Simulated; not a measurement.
# KAlH₄ — ²⁷Al NMR of the central transition

Cell: a Materials Project structure (computed, not necessarily an observed phase) whose atoms were relaxed with PBE, the cell held.

Space group Pnma (No. 62); a = 8.7681, b = 5.7201, c = 7.2713 Å.

| site | Wyckoff | site symmetry | x | y | z |
| --- | --- | --- | --- | --- | --- |
| K | 4c | .m. | 0.8242 | 0.7500 | 0.8352 |
| Al | 4c | .m. | 0.5703 | 0.2500 | 0.8206 |
| H9 | 8d | 1 | 0.9201 | 0.9799 | 0.1876 |
| H17 | 4c | .m. | 0.7178 | 0.2500 | 0.9570 |
| H21 | 4c | .m. | 0.0900 | 0.7500 | 0.4333 |

One atom of each set is listed.

Level of theory: DFT, LDA, plane waves and PAW, scalar-relativistic, 420 eV cutoff, Γ-centred 3×5×4 k-points, Fermi–Dirac smearing 0.02 eV.

²⁷Al has I = 5/2 and Q = 146.6 mb (Pyykkö 2018); at 9.4 T its Larmor frequency is ν₀ = 104.4 MHz. Only the quadrupole interaction is simulated: positions count from each site's isotropic chemical shift, and J coupling is left out, as are shift anisotropy and dipolar coupling, which fast spinning averages.

(1) Give C_Q, η, the quadrupolar product P_Q = |C_Q|(1 + η²/3)^½, the second-order isotropic shift and the breadth of the pattern (fast magic-angle spinning) for each Al site.

## Answers

(1) 

```tsv
site	first shell	C_Q (MHz)	η	P_Q (MHz)	δ_QIS (ppm)	breadth (kHz)
Al	4 H at 1.63 Å	-1.34	0.64	1.43	-1.12	0.271
```

δ_QIS = −(ν_Q²/30ν₀²)[I(I+1) − 3/4](1 + η²/3) × 10⁶ ppm with ν_Q = 3|C_Q|/[2I(2I−1)]; it falls as 1/B₀² in ppm, and the breadth as 1/B₀ in kHz.

Time and hardware: the run behind this (24 atoms in its input) needed 5.1 s of wall time on 4 threads of Intel Xeon Platinum 8488C (Sapphire Rapids), with a peak memory of 0.95 GiB. Launch command: `dft run input.yaml --threads 4 --pin off --max-ram 10240MiB --backend cpu --events-out ev --progress --plain --runs-dir out`. The host was shared, so the time is rough. The program was a development build.
